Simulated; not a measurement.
Input

```yaml
crystal:
  lattice:
    - [0.0, 2.2961665996, 2.2961665996]
    - [2.2961665996, 0.0, 2.2961665996]
    - [2.2961665996, 2.2961665996, 0.0]
  atoms:
    - { symbol: Ce, position: [0.0, 0.0, 0.0] }
hamiltonian:
  xc: pbesol
  pseudopotentials:
    kind: paw
    paw:
      Ce: "pseudopotentials/Ce.paw"
basis:
  ecutwfc: 420
  fft_grid_basis: typed
kpoints:
  mp_grid: { grid: [16, 16, 16], shift: [0, 0, 0] }
magnetization:
  spin_polarized: false
scf:
  occupations: { method: fermi_dirac, width: 0.1 }
output:
  stress: true
```

and its output:

```
Warning: the record states the generating functional pbe (its physics header spells it `PBE`), which answers neither for hamiltonian.xc's functional nor for the pbesol family's — results may be inconsistent (PPs are generated against a specific XC)
band count auto-derived: 16 (N_el = 12.0; filled up to band 6; 10 by the electrons, moments and atoms)
Engine: dft, x86_64-unknown-linux-gnu
Pseudopotentials: kind: paw
Pseudopotential: Ce, paw, valence charge 12, recommended cutoff 420 eV (normal) 
Functional definition: PBEsol
  exchange = pbesol_x
  correlation = pbesol_c
Crystal: 1 atoms, lattice volume = 24.213 Å³
Basis set: ecut = 420 eV, 459 PW (Γ)
Bands: 16, of which v1, the nominal top of the filled ones, is band 6 counted from 1 (5 counted from 0)
Symmetry: 48 space group operations
Space group: Fm-3m (ITA 225), of the structure as read, at distance tolerance 2.9e-5 Å
k-points: 145 of 4096
Non-local potential: Ce, projectors of the file, l = 0: 3, l = 1: 2, l = 2: 2, l = 3: 3
PAW form: soft (Blöchl's): semilocal exchange-correlation on the pseudo side does not see the compensation charge
PAW frozen core: Ce, regenerated for the run's functional, and the local potential with it (the file was generated under x = pbe(κ = 0.804, μ = 0.2195149727645171), c = pbe(β = 0.06672455060314922))
PAW one-centre angular grid: Ce, 590 points (default); XC on 64 Gauss nodes
Initial density: superposition of atomic densities (neutral atoms: chi_scale 0, normalization atom), corrected by the library's trained network
Initial wavefunctions: pseudopotential atomic-orbital guess
Functional: x = pbesol(κ = 0.804, μ = 0.12345679012345678), c = pbesol(β = 0.046)
SCF iter   1: F=—  HF=-6484.885296 eV  |F-HF|=—  |Δ(HF+E_count)|=         —  Δρ=1.02e-2  dr2=1.77e-2  ethr=1.77e-3  ⟨swp⟩=5.8  Hψ=13560  notcnv=0
SCF iter   2: F=—  HF=-6484.885994 eV  |F-HF|=—  |Δ(HF+E_count)|=   6.98e-4  Δρ=7.03e-3  dr2=9.66e-3  ethr=1.48e-4  ⟨swp⟩=1.0  Hψ=3486  notcnv=0
SCF iter   3: F=—  HF=-6484.885347 eV  |F-HF|=—  |Δ(HF+E_count)|=   6.48e-4  Δρ=9.59e-4  dr2=2.07e-4  ethr=8.05e-5  ⟨swp⟩=1.7  Hψ=2457  notcnv=0
SCF iter   4: F=—  HF=-6484.885300 eV  |F-HF|=—  |Δ(HF+E_count)|=   4.61e-5  Δρ=1.07e-4  dr2=2.34e-6  ethr=1.73e-6  ⟨swp⟩=1.8  Hψ=2591  notcnv=0
SCF iter   5: F=—  HF=-6484.885300 eV  |F-HF|=—  |Δ(HF+E_count)|=   7.04e-7  Δρ=1.54e-5  dr2=4.37e-8  ethr=1.95e-8  ⟨swp⟩=2.3  Hψ=3276  notcnv=0
SCF iter   6: F=-6484.885300 eV  HF=-6484.885300 eV  |F-HF|=7.03e-10  |Δ(HF+E_count)|=   5.01e-9  Δρ=1.69e-6  dr2=7.88e-10  ethr=3.64e-10  ⟨swp⟩=3.2  Hψ=8045  notcnv=0
SCF 1 converged in 6 iterations: F = -6484.885300 eV  dr2 = 7.88e-10
SCF converged after 6 iterations
Free energy (F): -6484.885300 eV
Harris-Foulkes:  -6484.885300 eV  (|F-HF|=7.03e-10)
Internal energy: -6484.803897 eV  (E = F + TS)
E sigma→0 (E₀):  -6484.844598 eV
Entropy (-TS):   -0.081403 eV (-81.403 meV/atom)
Fermi energy:    17.919052 eV
--- Per-component energies (eV) ---
  E_band       = 39.519373
  E_kinetic    = 375.761940
  E_local      = -266.845856  (includes V_loc(G=0)·N_el)
  E_nonlocal   = -38.508457
  E_hartree    = 92.954533
  E_xc         = -223.418552
  E_vxc        = -249.592748  (∫ρ·V_xc dr)
  E_paw        = -5389.886023  (= ΣΔE_a)
  E_vpaw       = 32.795874  (= ΣTr[D̂ρ^β])
  E_aug_tail   = 0.000000  (compensation charges beyond the density's cutoff)
  E_ewald      = -1035.087778
  E_core_change = 0.226296  (= ΣΔE_core)
  E_smearing   = -0.081403  (= −TS)
  E_closure    = 0.000000  (closes the sum)
  Σ components = -6484.885300   (vs F -6484.885300, Δ=0.00e0)
--- Stress (GPa, compression-positive) ---
       -0.079789       0.000000      -0.000000
        0.000000      -0.079789       0.000000
        0.000000       0.000000      -0.079789
  P = ⅓ Tr σ = -0.0798 GPa (-0.798 kbar)
```

Open f shells have many self-consistent states, so the state found may not be the lowest.

The PBEsol equation of state behind this took 0.58 s of wall time on 4 threads (processor not recorded). The program was a development build.
